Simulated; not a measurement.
The system is WC.

```
W C
1.0
     1.64035   -2.11804    0.00000
     1.64035    2.11804    0.00000
     0.00000    0.00000    4.30942
W C
1 1
Direct
  0.50000 0.50000 0.50000
  0.00000 0.00000 0.00000
```

The cell was built by a generator and needn't be a form met in nature.

Base run:

* Program: an electronic-structure code
* Functional: LDA
* Potentials or basis: built-in PAW
* Cutoff: 420 eV (not typed: the program's choice for these potentials)
* k mesh: 10 × 10 × 6
* Occupations: fermi-dirac, width 0.05 eV
* Spin: no spin polarisation

Its results: band gap on the k mesh none (metal or under the smearing width); pressure -41.3 GPa.

Q: The run is repeated on the same cell with these changes: functional from LDA to PBE; occupations from fermi-dirac, width 0.05 eV to gaussian, width 0.011 eV. What comes out?

A: Band gap on the k mesh none (metal or under the smearing width); pressure -32.1 GPa.

Caveats: the pressure on the cell as given is tens of GPa; spin-orbit coupling is left out, which moves the levels of the heavy elements (some runs); the PAW data sets come from PBE, with cores solved anew for the run's functional, which leaves a small shift of forces and pressure (some runs).

Wall time of the runs with 2 atoms in the input: PBE single point, 1.1 s; LDA band structure, 2.4 s. They ran on 2 threads of Arm Neoverse V2. This isn't a like-for-like benchmark. The hosts were shared, so the times are rough. The program was a development build.
